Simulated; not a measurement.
An input:

```yaml
crystal:
  lattice:
    - [-1.3344945393, 1.3344945393, 1.3344945393]
    - [1.3344945393, -1.3344945393, 1.3344945393]
    - [1.3344945393, 1.3344945393, -1.3344945393]
  atoms:
    - { symbol: Mn, position: [0.0, 0.0, 0.0] }
hamiltonian:
  xc: pbe
  pseudopotentials:
    kind: paw
    paw:
      Mn: "pseudopotentials/Mn.paw"
basis:
  ecutwfc: 420
  fft_grid_basis: typed
kpoints:
  mp_grid: { grid: [18, 18, 18], shift: [0, 0, 0] }
magnetization:
  spin_polarized: false
scf:
  occupations: { method: fermi_dirac, width: 0.1 }
  lower_state_search: "off"
output:
  stress: true
```

Output

```
Engine: dft, x86_64-unknown-linux-gnu
Pseudopotentials: kind: paw
Pseudopotential: Mn, paw, valence charge 15, recommended cutoff 420 eV (normal) 
Functional definition: PBE
  parameter kappa = 0.804
  parameter beta = 0.06672455060314922
  exchange = pbe_x(kappa = kappa, mu = beta*pi^2/3)
  correlation = pbe_c(beta = beta)
Crystal: 1 atoms, lattice volume = 9.506 Å³
Basis set: ecut = 420 eV, 177 PW (Γ)
Bands: 12, of which v1, the nominal top of the filled ones, is band 8 counted from 1 (7 counted from 0)
Symmetry: 48 space group operations
Space group: Im-3m (ITA 229), of the structure as read, at distance tolerance 2.1e-5 Å
k-points: 195 of 5832
Non-local potential: Mn, projectors of the file, l = 0: 3, l = 1: 2, l = 2: 3, l = 3: 1
PAW form: soft (Blöchl's): semilocal exchange-correlation on the pseudo side does not see the compensation charge
PAW one-centre angular grid: Mn, 590 points (default); XC on 64 Gauss nodes
Initial density: superposition of atomic densities (neutral atoms: chi_scale 0, normalization atom), corrected by the library's trained network
Initial wavefunctions: pseudopotential atomic-orbital guess
Functional: x = pbe(κ = 0.804, μ = 0.2195149727645171), c = pbe(β = 0.06672455060314922)
SCF iter   1: F=—  HF=-3898.545291 eV  |F-HF|=—  |Δ(HF+E_count)|=         —  Δρ=1.07e-2  dr2=6.67e-3  ethr=1.77e-3  ⟨swp⟩=4.1  Hψ=11406  notcnv=0
SCF iter   2: F=—  HF=-3898.544797 eV  |F-HF|=—  |Δ(HF+E_count)|=   4.94e-4  Δρ=5.40e-3  dr2=1.57e-3  ethr=4.45e-5  ⟨swp⟩=2.6  Hψ=5615  notcnv=0
SCF iter   3: F=—  HF=-3898.544266 eV  |F-HF|=—  |Δ(HF+E_count)|=   5.31e-4  Δρ=1.44e-3  dr2=9.28e-5  ethr=1.04e-5  ⟨swp⟩=2.7  Hψ=4061  notcnv=0
SCF iter   4: F=—  HF=-3898.544330 eV  |F-HF|=—  |Δ(HF+E_count)|=   6.34e-5  Δρ=1.94e-4  dr2=1.65e-6  ethr=6.18e-7  ⟨swp⟩=1.3  Hψ=2569  notcnv=0
iter 5 did not close the SCF: its close was put off for the readings that it lacked (scf_convergence_deferred on its scf_iter line)
SCF iter   5: F=-3898.544330 eV  HF=-3898.544330 eV  |F-HF|=5.89e-9  |Δ(HF+E_count)|=   9.60e-7  Δρ=1.82e-5  dr2=1.26e-8  ethr=1.10e-8  ⟨swp⟩=2.2  Hψ=3129  notcnv=0
SCF iter   6: F=-3898.544331 eV  HF=-3898.544331 eV  |F-HF|=2.09e-11  |Δ(HF+E_count)|=   9.54e-9  Δρ=8.05e-7  dr2=1.53e-11  ethr=8.41e-11  ⟨swp⟩=2.5  Hψ=8222  notcnv=0
SCF 1 converged in 6 iterations: F = -3898.544331 eV  dr2 = 1.53e-11
SCF converged after 6 iterations
Free energy (F): -3898.544331 eV
Harris-Foulkes:  -3898.544331 eV  (|F-HF|=2.09e-11)
Internal energy: -3898.482254 eV  (E = F + TS)
E sigma→0 (E₀):  -3898.513292 eV
Entropy (-TS):   -0.062076 eV (-62.076 meV/atom)
Fermi energy:    23.861913 eV
--- Per-component energies (eV) ---
  E_band       = -113.486841
  E_kinetic    = 312.510432
  E_local      = -1430.504909  (includes V_loc(G=0)·N_el)
  E_nonlocal   = 236.397542
  E_hartree    = 605.373200
  E_xc         = -117.401477
  E_vxc        = -150.580536  (∫ρ·V_xc dr)
  E_paw        = -1296.000843  (= ΣΔE_a)
  E_vpaw       = -292.055844  (= ΣTr[D̂ρ^β])
  E_aug_tail   = -0.000011  (compensation charges beyond the density's cutoff)
  E_ewald      = -2208.856188
  E_smearing   = -0.062076  (= −TS)
  E_closure    = 0.000000  (closes the sum)
  Σ components = -3898.544331   (vs F -3898.544331, Δ=0.00e0)
--- Stress (GPa, compression-positive) ---
       46.768006       0.000000       0.000000
       -0.000000      46.768006       0.000000
        0.000000      -0.000000      46.768006
  P = ⅓ Tr σ = 46.7680 GPa (467.680 kbar)
```

The PBE equation of state behind this took 3.2 s (wall time) on one thread (processor not recorded). The program was a development build.
